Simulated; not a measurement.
The calculation used DFT PBE, scalar-relativistic, plane waves, PAW. Settings: cutoff 420 eV, Γ-centred meshes spaced at most about 0.3 Å⁻¹, and about 0.25 Å⁻¹ or finer for metals (2π included), Gaussian smearing. No spin polarisation.

Each guess is relaxed in cell and atoms at zero pressure, on a coarse mesh first where it starts far from rest and then on a converged one. The steps can't lower the symmetry of the start, but it can rise. Energies are static (0 K, no zero-point motion).

Two unrelaxed guesses for HfB₂W₃:

Guess 1.

```cif
data_structure
_symmetry_space_group_name_H-M 'P-3m1'
_symmetry_Int_Tables_number 164
_cell_length_a 3.8764
_cell_length_b 3.8764
_cell_length_c 6.5734
_cell_angle_alpha 90.000
_cell_angle_beta 90.000
_cell_angle_gamma 120.000
_cell_volume 85.54
loop_
_atom_site_label
_atom_site_type_symbol
_atom_site_symmetry_multiplicity
_atom_site_Wyckoff_symbol
_atom_site_fract_x
_atom_site_fract_y
_atom_site_fract_z
_atom_site_occupancy
Hf1 Hf 1 b 0.00000 0.00000 0.50000 1
B1 B 2 d 0.33333 0.66667 0.80057 1
W1 W 2 d 0.33333 0.66667 0.14550 1
W2 W 1 a 0.00000 0.00000 0.00000 1
```

Guess 2.

```cif
data_structure
_symmetry_space_group_name_H-M 'P-4m2'
_symmetry_Int_Tables_number 115
_cell_length_a 4.1135
_cell_length_b 4.1135
_cell_length_c 5.8579
_cell_angle_alpha 90.000
_cell_angle_beta 90.000
_cell_angle_gamma 90.000
_cell_volume 99.12
loop_
_atom_site_label
_atom_site_type_symbol
_atom_site_symmetry_multiplicity
_atom_site_Wyckoff_symbol
_atom_site_fract_x
_atom_site_fract_y
_atom_site_fract_z
_atom_site_occupancy
Hf1 Hf 1 d 0.00000 0.00000 0.50000 1
B1 B 2 g 0.00000 0.50000 0.26791 1
W1 W 1 b 0.50000 0.50000 0.00000 1
W2 W 1 a 0.00000 0.00000 0.00000 1
W3 W 1 c 0.50000 0.50000 0.50000 1
```

Task: Do they relax into the same structure? If not, which is lower?

Result: No. Guess 2 ends lower, by 99 meV/atom. Guess 1: P-3m1 at 14.3 Å³/atom → P-3m1 at 14.3 Å³/atom; Guess 2: P-4m2 at 16.5 Å³/atom → P-4m2 at 14.3 Å³/atom. Counting B atoms around Hf and W (those within 1.25 times the shortest such distance or 1.15 times the sum of covalent radii; a slash parts the counts of unlike sites), the end of guess 1 has Hf 6, W 4/6 and the end of guess 2 has Hf 4, W 4. End of guess 1. Conventional cell: a = 4.106 Å, c = 5.861 Å. Hf is surrounded by 6 B at 2.83 Å and 8 W at 2.93–3.05 Å; B has 4 W at 2.40 Å, 3 W at 2.75 Å and 3 Hf at 2.83 Å; W on a site of symmetry -3m is surrounded by 6 W at 2.58 Å, 6 B at 2.75 Å and 2 Hf at 2.93 Å; 1 more site not described. End of guess 2. Conventional cell: a = 3.937 Å, c = 5.554 Å. Hf is surrounded by 4 B at 2.48 Å and 6 W at 2.78 Å; B has 6 W at 2.34–2.48 Å and 2 Hf at 2.48 Å; W on its first site has 4 B at 2.34 Å and 6 W at 2.78 Å; 2 more sites not described.

Ends held by symmetry can be saddle points. Neither end is the lowest form computed: that has space group P6/mmm (No. 191) and lies 0.31 eV/atom below the better end. Even the lowest of the cells shown lies +0.25 eV/atom against the elements. These runs have no spin–orbit coupling, which can matter for Hf and W.

Some candidate types were left out of the draw beforehand, so a known form may be missing.
